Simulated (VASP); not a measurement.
# SiC (Pm) in VASP: a series of runs

The runs below take SiC through band structure, with PBEsol, LDA.

All numbers are computed with VASP 6.6.1; they aren't measurements. Logs are shortened: lines on timing, memory, paths and dates and some standing lists are left out, and cuts for length are marked.

## Step 1: The structure

The structure is monoclinic, space group Pm (No. 6). Conventional cell: a = 5.342 Å, b = 2.896 Å, c = 5.839 Å, α = 90.00°, β = 109.19°, γ = 90.00°. C (site symmetry m) is surrounded by 3 C at 1.63 to 1.70 Å. C (site symmetry m) has 1 C at 1.56 Å as nearest neighbours. C (site symmetry m) has 2 C at 1.56 to 1.63 Å as nearest neighbours. C (site symmetry m) is surrounded by 2 C at 1.70 Å and 1 Si at 1.86 Å. Around Si (site symmetry m) lie 3 C at 1.91 to 2.02 Å. Si (site symmetry m) has 1 C at 1.86 Å as nearest neighbours. Si (site symmetry m) has 2 C at 2.01 to 2.03 Å and 2 Si at 2.28 Å as nearest neighbours. Si (site symmetry m) has 2 C at 1.85 Å as nearest neighbours.

The cell comes from a database or a generator and needn't be the stable form of this composition.

## Step 2: Band structure, PBEsol

Contents of INCAR:

```
ALGO     = Normal         # electronic algorithm
EDIFF    = 1E-6           # SCF threshold, eV
ENCUT    = 520            # plane-wave cutoff, eV
GGA      = PS             # functional
ISIF     = 2              # what is computed and relaxed
ISMEAR   = 0              # smearing method
KPAR     = 2            
LASPH    = T              # aspherical terms in the spheres
LCHARG   = F              # write CHGCAR
LREAL    = F              # projectors in reciprocal space
LWAVE    = F              # write WAVECAR
NBANDS   = 26             # bands
NELM     = 60             # most SCF steps
PREC     = Accurate       # precision mode
SIGMA    = 0.02           # smearing width, eV
```

Contents of KPOINTS:

```
k-points
0
Gamma
  3 2 2
```

Contents of POSCAR:

```
SiC                                     
1.0
    0.0000000000      2.0477844489      2.0477844489
    4.7074742224      2.4425091173     -2.4425091173
   -4.4006536641      2.1415081911     -2.1415081911
  C               Si            
     4     4
Direct
     0.0000000000000000    0.8324685338313330    0.6019459005162805
     0.0000000000000000    0.4503988669176348    0.1531496665804555
     0.0000000000000000    0.7323450521026111    0.2782706299389293
     0.5000000000000000    0.7525896130162751    0.7201821113897503
     0.5000000000000000    0.8495909875526084    0.1199634875213202
     0.5000000000000000    0.4161670849535221    0.6347211158150842
     0.0000000000000000    0.1953106118600982    0.7933363610649879
     0.5000000000000000    0.2711292497659172    0.1984307271731924
```

Contents of KPOINTS_OPT:

```
path GXSRAZGYX1A1TY,ZT
15
line-mode
reciprocal
 0.0000000000  0.0000000000  0.0000000000  G
 0.0000000000  0.3750000006  0.3750000006  X

 0.0000000000  0.3750000006  0.3750000006  X
 0.0000000000  0.0000000000  0.5000000000  S

 0.0000000000  0.0000000000  0.5000000000  S
 0.5000000000  0.0000000000  0.5000000000  R

 0.5000000000  0.0000000000  0.5000000000  R
 0.5000000000  0.3750000006  0.3750000006  A

 0.5000000000  0.3750000006  0.3750000006  A
 0.5000000000  0.0000000000  0.0000000000  Z

 0.5000000000  0.0000000000  0.0000000000  Z
 0.0000000000  0.0000000000  0.0000000000  G

 0.0000000000  0.0000000000  0.0000000000  G
 0.0000000000 -0.5000000000  0.5000000000  Y

 0.0000000000 -0.5000000000  0.5000000000  Y
 0.0000000000 -0.3750000006  0.6249999994  X1

 0.0000000000 -0.3750000006  0.6249999994  X1
 0.5000000000 -0.3750000006  0.6249999994  A1

 0.5000000000 -0.3750000006  0.6249999994  A1
 0.5000000000 -0.5000000000  0.5000000000  T

 0.5000000000 -0.5000000000  0.5000000000  T
 0.0000000000 -0.5000000000  0.5000000000  Y

 0.5000000000  0.0000000000  0.0000000000  Z
 0.5000000000 -0.5000000000  0.5000000000  T
```

Potentials or basis: VASP PAW PBE potentials, release 64 (C, Si).

On the command line:

```
cat potpaw_PBE.64/C/POTCAR potpaw_PBE.64/Si/POTCAR > POTCAR
mpirun -np 2 vasp_std > vasp.out
```

OUTCAR:

```text
EDIFF = 1E-6
   ENCUT = 520
   GGA = PS
   ISIF = 2
   ISMEAR = 0
   LASPH = T
   LREAL = F
   NELM = 60
   PREC = Accurate

 ion  position               nearest neighbor table
   1  0.000  0.832  0.602-   3 1.63   4 1.70   4 1.70   7 2.03
   2  0.000  0.450  0.153-   3 1.56   8 1.85   8 1.85   7 2.01
   3  0.000  0.732  0.278-   2 1.56   1 1.63   5 1.91   5 1.91
   4  0.500  0.753  0.720-   1 1.70   1 1.70   6 1.86   5 2.02
   5  0.500  0.850  0.120-   3 1.91   3 1.91   4 2.02   8 2.36   6 2.97
   6  0.500  0.416  0.635-   4 1.86   8 2.20   7 2.28   7 2.28   5 2.97
   7  0.000  0.195  0.793-   2 2.01   1 2.03   6 2.28   6 2.28   8 2.52   8 2.52
   8  0.500  0.271  0.198-   2 1.85   2 1.85   6 2.20   5 2.36   7 2.52   7 2.52

  LATTYP: Found a simple monoclinic cell.
 ALAT       =     5.3420845497
 B/A-ratio  =     0.5421113263
 C/A-ratio  =     1.0929884658
 COS(beta)  =    -0.3287638443

  Lattice vectors:

 A1 = (  -4.4006536641,   2.1415081911,  -2.1415081911)
 A2 = (   0.0000000000,   2.0477844489,   2.0477844489)
 A3 = (   4.7074742224,   2.4425091173,  -2.4425091173)

Analysis of symmetry for initial positions (statically):
=====================================================================
 Subroutine PRICEL returns:
 Original cell was already a primitive cell.

 Routine SETGRP: Setting up the symmetry group for a
 simple monoclinic supercell.

 Subroutine GETGRP returns: Found  2 space group operations
 (whereof  2 operations were pure point group operations)
 out of a pool of  4 trial point group operations.

The static configuration has the point symmetry C_1h.

Analysis of symmetry for dynamics (positions and initial velocities):
=====================================================================
 Subroutine PRICEL returns:
 Original cell was already a primitive cell.

 Routine SETGRP: Setting up the symmetry group for a
 simple monoclinic supercell.

 Subroutine GETGRP returns: Found  2 space group operations
 (whereof  2 operations were pure point group operations)
 out of a pool of  4 trial point group operations.

The dynamic configuration has the point symmetry C_1h.

 Subroutine INISYM returns: Found  2 space group operations
[... 93 lines left out ...]
   LREAL  =      F    real-space projection
   EDIFFG = 0.1E-04   stopping-criterion for IOM
   NSW    =      0    number of steps for IOM
   IBRION =     -1    ionic relax: 0-MD 1-quasi-New 2-CG
   NFREE  =      0    steps in history (QN), initial steepest desc. (CG)
   ISIF   =      2    stress and relaxation
   ISYM   =      2    0-nonsym 1-usesym 2-fastsym
   POTIM  = 0.5000    time-step for ionic-motion
   TEBEG  =    0.0;   TEEND  =   0.0 temperature during run
   PSTRESS=    0.0 pullay stress
   NELECT =      32.0000    total number of electrons
   NUPDOWN=      -1.0000    fix difference up-down
   EMIN   =  10.00;   EMAX   =-10.00  energy-range for DOS
   EFERMI =   0.00;   METHOD = LEGACY
   ISMEAR =     0;   SIGMA  =   0.02  broadening in eV -4-tet -1-fermi 0-gaus
   EFERMI_NEDOS =   21; number of points for ismear=-14 and -15
   IALGO  =     38    algorithm
   IMIX   =      4    mixing-type and parameters
     AMIX     =   0.40;   BMIX     =  1.00
     AMIX_MAG =   1.60;   BMIX_MAG =  1.00
  volume/ion in A,a.u.               =      10.66        71.96
  Fermi-wavevector in a.u.,A,eV,Ry     =   1.180662  2.231127 18.966009  1.393962
  Thomas-Fermi vector in A             =   2.316950
   LORBIT       =      0    0 simple, 1 ext, 2 COOP (PROOUT), +10 PAW based schemes
   GGA     = PS    functional components
   LHFCALC =     F    Hartree Fock is set to
   AEXX    =    0.0000 exact exchange contribution
   IVDW    =     0    specifies the selected vdW correction
   LEPSILON=     F    determine dielectric tensor
   LRPA    =     F    only Hartree local field effects (RPA)
 non-spin polarized calculation
 Gauss-broadening in eV      SIGMA  =   0.02
  energy-cutoff  :      520.00
  volume of cell :       85.31
 maximum number of plane-waves:      2328
 NGX is ok and might be reduce to    24
   NGX = 11   NGY = 21   NGZ = 19

 number of electron      31.9999998 magnetization

 Free energy of the ion-electron system (eV)
  ---------------------------------------------------
  ext. energy  EPLUGINS =         0.00000000
  ---------------------------------------------------
  free energy    TOTEN  =       -56.15466988 eV

  energy without entropy =      -56.15466988  energy(sigma->0) =      -56.15466988

 E-fermi :   9.5884     XC(G=0): -11.4672

 val. band max:        9.4988416851   @ k =   0.0000   0.5000   0.0000
 cond. band min:       9.6872372135   @ k =   0.3333   0.0000   0.0000
 fundamental gap:      0.1883955284
 Fermi energy:         9.5883703130

 k-point     1 :       0.0000    0.0000    0.0000
  band No.  band energies     occupation
      1      -8.2692      2.00000
      2      -5.5523      2.00000
      3      -4.1326      2.00000
      4      -1.7542      2.00000
      5      -1.6667      2.00000
      6      -0.6502      2.00000
[... 221 lines left out ...]
     25      14.6493      0.00000
     26      16.2224      0.00000

------------------------ aborting loop because EDIFF is reached ----------------------------------------

  FORCE on cell =-STRESS in cart. coord.  units (eV):
  Direction    XX          YY          ZZ          XY          YZ          ZX
  --------------------------------------------------------------------------------------
  -------------------------------------------------------------------------------------
  Total        0.0293315      0.0577729      0.0577729     -0.0030243     -0.0003851      0.0030243
  in kB        0.5508677      1.0850185      1.0850185     -0.0567991     -0.0072332      0.0567988
  external PRESSURE =       0.9069682 kB  Pullay stress =       0.0000000 kB

 VOLUME and BASIS-vectors are now :
 -----------------------------------------------------------------------------
  energy-cutoff  :      520.00
  volume of cell :       85.31
      direct lattice vectors                 reciprocal lattice vectors
     0.000000000  2.047784449  2.047784449     0.000000000  0.244166323  0.244166323
     4.707474222  2.442509117 -2.442509117     0.102810169  0.105633952 -0.105633952
    -4.400653664  2.141508191 -2.141508191    -0.117260712  0.112998919 -0.112998919

 POSITION                                       TOTAL-FORCE (eV/Angst)
 -----------------------------------------------------------------------------------
      1.26987      3.32238     -3.32238         0.005985      0.006809     -0.006809
      1.44628      1.42807     -1.42807         0.009412      0.008133     -0.008133
      2.22292      2.38468     -2.38468        -0.003535     -0.004508      0.004508
      0.37352      4.40438     -2.35659        -0.013704      0.004112     -0.004112
      3.47151      3.35593     -1.30814        -0.006844      0.003031     -0.003031
     -0.83409      3.39964     -1.35186        -0.008679     -0.004028      0.004028
     -2.57178      2.17598     -2.17598         0.015491     -0.001801      0.001801
      0.40311      2.11107     -0.06328         0.001873     -0.011747      0.011747
 -----------------------------------------------------------------------------------
    total drift:                               -0.000117     -0.000149      0.000149

  FREE ENERGIE OF THE ION-ELECTRON SYSTEM (eV)
  ---------------------------------------------------
  free  energy   TOTEN  =       -56.1546698843 eV

  energy  without entropy=      -56.1546698843  energy(sigma->0) =      -56.15466988
```

It took 78 s on 2 MPI ranks of Intel Xeon Platinum 8259CL at 2.50GHz (Skylake/Cascade Lake), shared host; peak memory 0.2 GiB.

What came out:

```yaml
Free_energy: -56.1547 eV
Pressure: 0.1 GPa
Largest_force: 0.017 eV/Å
Band_gap_along_the_path: none (metal or under the smearing width)
```

Forces on the atoms (eV/Å):
```
C    0.006  0.007 -0.007
C    0.009  0.008 -0.008
C   -0.004 -0.005  0.005
C   -0.014  0.004 -0.004
Si  -0.007  0.003 -0.003
Si  -0.009 -0.004  0.004
Si   0.015 -0.002  0.002
Si   0.002 -0.012  0.012
```

Levels at the corners of the path, in eV from the Fermi level:
| point | band 13 | band 14 | band 15 | band 16 | band 17 | band 18 | band 19 | band 20 |
| --- | --- | --- | --- | --- | --- | --- | --- | --- |
| Γ | -2.18 | -1.16 | -0.77 | 0.14 | 0.87 | 1.87 | 2.49 | 2.77 |
| X | -3.45 | -1.97 | -1.05 | -0.28 | 1.97 | 2.42 | 3.19 | 3.35 |
| X | -3.45 | -1.97 | -1.05 | -0.28 | 1.97 | 2.42 | 3.19 | 3.35 |
| S | -3.03 | -2.16 | -0.86 | -0.41 | 1.75 | 2.72 | 2.81 | 3.17 |
| S | -3.03 | -2.16 | -0.86 | -0.41 | 1.75 | 2.72 | 2.81 | 3.17 |
| R | -5.19 | -3.94 | -1.98 | -1.39 | -0.06 | 1.05 | 1.85 | 2.02 |
| R | -5.19 | -3.94 | -1.98 | -1.39 | -0.06 | 1.05 | 1.85 | 2.02 |
| A | -4.55 | -2.98 | -2.14 | -1.55 | -0.93 | -0.33 | 0.97 | 1.65 |
| A | -4.55 | -2.98 | -2.14 | -1.55 | -0.93 | -0.33 | 0.97 | 1.65 |
| Z | -5.37 | -5.34 | -3.95 | -1.72 | -0.10 | 2.04 | 2.75 | 3.37 |
| Z | -5.37 | -5.34 | -3.95 | -1.72 | -0.10 | 2.04 | 2.75 | 3.37 |
| Γ | -2.18 | -1.16 | -0.77 | 0.14 | 0.87 | 1.87 | 2.49 | 2.77 |
| Γ | -2.18 | -1.16 | -0.77 | 0.14 | 0.87 | 1.87 | 2.49 | 2.77 |
| Y | -3.42 | -2.27 | -1.12 | -0.62 | 1.50 | 2.25 | 2.82 | 3.72 |
| Y | -3.42 | -2.27 | -1.12 | -0.62 | 1.50 | 2.25 | 2.82 | 3.72 |
| X1 | -3.45 | -1.97 | -1.05 | -0.28 | 1.97 | 2.42 | 3.19 | 3.35 |
| X1 | -3.45 | -1.97 | -1.05 | -0.28 | 1.97 | 2.42 | 3.19 | 3.35 |
| A1 | -4.55 | -2.98 | -2.14 | -1.55 | -0.93 | -0.33 | 0.97 | 1.65 |
| A1 | -4.55 | -2.98 | -2.14 | -1.55 | -0.93 | -0.33 | 0.97 | 1.65 |
| T | -4.06 | -2.52 | -1.96 | -1.09 | -1.03 | -0.41 | 0.41 | 1.01 |
| T | -4.06 | -2.52 | -1.96 | -1.09 | -1.03 | -0.41 | 0.41 | 1.01 |
| Y | -3.42 | -2.27 | -1.12 | -0.62 | 1.50 | 2.25 | 2.82 | 3.72 |
| Z | -5.37 | -5.34 | -3.95 | -1.72 | -0.10 | 2.04 | 2.75 | 3.37 |
| T | -4.06 | -2.52 | -1.96 | -1.09 | -1.03 | -0.41 | 0.41 | 1.01 |

Caveat: the k mesh is coarse (spacing up to 0.72 Å⁻¹), so the values aren't converged; the PAW data sets were made with another functional, which shifts forces and pressure a little.

(Continued in part 2 of 2.)
